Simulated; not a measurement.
# Structures of Zr3B: which is lowest?

Plane-wave DFT with scalar-relativistic PAW potentials, cutoff 500 eV, Γ-centred meshes chosen by cell and gap, Gaussian smearing with energies taken to zero width. Every cell was relaxed (cell and atoms) in a run of its own, within the symmetry of its start. Functional: r2SCAN.

Relaxed structures (starts from databases or built by putting these elements on another compound's sites):
A. Fm-3m, 4 atoms in the computed cell, a = 6.596 Å; sites (symmetry × multiplicity) Zr -43m × 8 + m-3m × 4, B m-3m × 4; start: built
B. P6_3/mmc, 8 atoms in the computed cell, a = 4.517 Å, c = 8.137 Å; sites (symmetry × multiplicity) Zr -6m2 × 2 + 3m. × 4, B -6m2 × 2; start: built

**Question.** Rank them by energy. Could pressure change the order?

**Answer.**
```tsv
structure	group	E − E(lowest) (meV/atom)	V (Å³/atom)	gap on mesh (eV)
B	P6_3/mmc	0.0	17.97	0.00
A	Fm-3m	366	17.94	0.00
```

B is lowest, 366 meV/atom under A. The two lowest differ in volume by under 3 %, too little for a first-order estimate of what pressure does to that pair (other pairs aren't weighed here); with rigid cells even 3 % in favour of the higher one would need about 109 GPa. Other structures may lie lower than all of these, and vibrations aren't counted.

Of two timed runs behind this (r2SCAN cell relaxation; inputs of 4 to 8 atoms), the shorter took 1.7 min of wall time and the longer 6.7 min, on one thread (processor not recorded). Launch command: `dft run input.yaml --threads 1 --pin off --max-ram 2560MiB --backend cpu --events-out ev --progress --plain --runs-dir out`. The program was a development build.
